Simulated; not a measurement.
Level of theory: DFT PBE, scalar-relativistic, plane waves, PAW. All cells share a 420 eV cutoff and Γ-centred k meshes spaced about 0.3 Å⁻¹ or finer (0.25 for metals, 2π included). Collinear spin where magnetic atoms keep a moment.

All energies are static (0 K, no zero-point motion).

Two forms of Ta2MnSb2O were relaxed alike.

A. (ferromagnetic moments up to 4.7 μB) Space group P4/mmm (No. 123), tetragonal, a = 4.102 Å, c = 7.857 Å. Ta is surrounded by 2 O at 2.05 Å, 4 Ta at 2.90 Å and 4 Sb at 2.99 Å; Mn has 8 Sb at 3.39 Å; Sb is surrounded by 4 Ta at 2.99 Å and 4 Mn at 3.39 Å; O is surrounded by 4 Ta at 2.05 Å.

B. (no moments) Space group P4mm (No. 99), tetragonal, a = 4.267 Å, c = 6.007 Å. Around Ta lie 2 O at 2.16 Å, 2 Mn at 2.69 Å, 1 Sb at 2.91 Å, 4 Ta at 3.02 Å and 1 Sb at 3.10 Å; Mn is surrounded by 1 O at 1.94 Å, 4 Sb at 2.59 Å and 4 Ta at 2.69 Å; Sb has 2 Mn at 2.59 Å, 1 Ta at 2.91 Å, 4 Sb at 3.02 Å, 1 Ta at 3.10 Å and 2 O at 3.36 Å; O has 1 Mn at 1.94 Å, 4 Ta at 2.16 Å and 4 Sb at 3.36 Å.

Question: Which is lower in energy, and by how much?

Answer: B is lower, by 61 meV/atom. A has space group P4/mmm (No. 123), 22.0 Å³/atom and no gap on its mesh; B has space group P4mm (No. 99), 18.2 Å³/atom and no gap. Counting Mn, Sb or Ta atoms around O (for each partner element, those within 1.25 times its shortest distance or 1.15 times the sum of covalent radii, where it is the nearest in units of that sum or under 1.3), A has O 4 and B has O 5. B holds Sb–Sb nets (shortest 3.02 Å); in A the shortest Sb–Sb distance is 3.52 Å. Their magnetic states differ too. The denser one is the lower, and pressure would at first widen the difference. Both come from trial cells of a structure search.

These runs have no spin–orbit coupling, which can matter for Sb and Ta. No Hubbard U is applied to the 3d shell of Mn. Another magnetic order may lie lower. Trial moments fell under 0.15 μB along the way in P4mm; another start might hold them. Cells relaxed within their symmetry can be saddle points.

Cost: 3 of the runs behind this (PBE cell relaxation; inputs of 6 atoms) needed 5.7 to 17 min of wall time each, on one thread of Arm Neoverse N1. Launch command: `dft run input.yaml --threads 1 --pin off --max-ram 2560MiB --backend cpu --events-out ev --progress --plain --runs-dir out`. The hosts were shared, so the times are rough. The program was a development build.
